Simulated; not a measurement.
All numbers below come from an electronic-structure code, DFT PBE, scalar-relativistic, plane waves, PAW. All cells share a 420 eV cutoff and Γ-centred k meshes spaced at most about 0.3 Å⁻¹ (about 0.25 or finer for metals, 2π included). No spin polarisation.

Temperature and zero-point effects are left out.

Compare these two cells of Ga7As, each relaxed at this level.

A.

```xyz
8
Lattice="3.3633 1.9418 4.0184 -3.3633 1.9418 4.0184 0.0000 -3.8836 4.0184" Properties=species:S:1:pos:R:3 pbc="T T T"
Ga    0.0000    1.9418    4.0184
Ga   -1.6817   -0.9709    4.0184
Ga    1.6817   -0.9709    4.0184
Ga    0.0000   -1.9418    2.0092
Ga    1.6817    0.9709    2.0092
Ga   -1.6817    0.9709    2.0092
Ga    0.0000    0.0000    0.0000
As    0.0000    0.0000    6.0276
```

B.

```xyz
8
Lattice="5.9244 0.0000 0.0000 -2.9622 5.1307 0.0000 0.0000 0.0000 5.0571" Properties=species:S:1:pos:R:3 pbc="T T T"
Ga    2.9622    0.0049    0.0000
Ga    4.4390    2.5629    0.0000
Ga    1.4853    2.5629    0.0000
Ga   -1.4956    4.2839    2.5286
Ga    1.4956    4.2839    2.5286
Ga    0.0000    1.6935    2.5286
Ga    2.9622    1.7102    2.5286
As    0.0000    0.0000    0.0000
```

Question: Which form is favoured at zero pressure, and by what margin per atom?

Answer: They are level within the accuracy (1 meV/atom apart, with B the lower in these runs). A has space group R-3m (No. 166), 19.7 Å³/atom and no gap on its mesh; B has Ga and As ordered on hcp sites, space group P-6m2 (No. 187), 19.2 Å³/atom and no gap. Counting Ga atoms around As (those within 1.25 times the shortest such distance or 1.15 times the sum of covalent radii, 1.27 where that leaves under three; a plus sign parts nearer from farther groups; the shortest distance is added where it exceeds 1.18 times the sum of covalent radii), A has As 6+6 and B has As 12 from 3.0 Å. Even the lower one lies +0.05 eV/atom against the reference forms of the elements (uncorrected), so neither is stable at this level. Both come from invented guesses. The lowest form computed isn't among them: it has Ga and As ordered on fcc sites, space group Fm-3m (No. 225), 19.2 Å³/atom and lies 13 meV/atom below the best shown.

For metals, differences of a few meV/atom aren't resolved. Cells relaxed within their symmetry can be saddle points. Some structure types and database cells were kept out of the candidates from the start, so a known form may be missing.
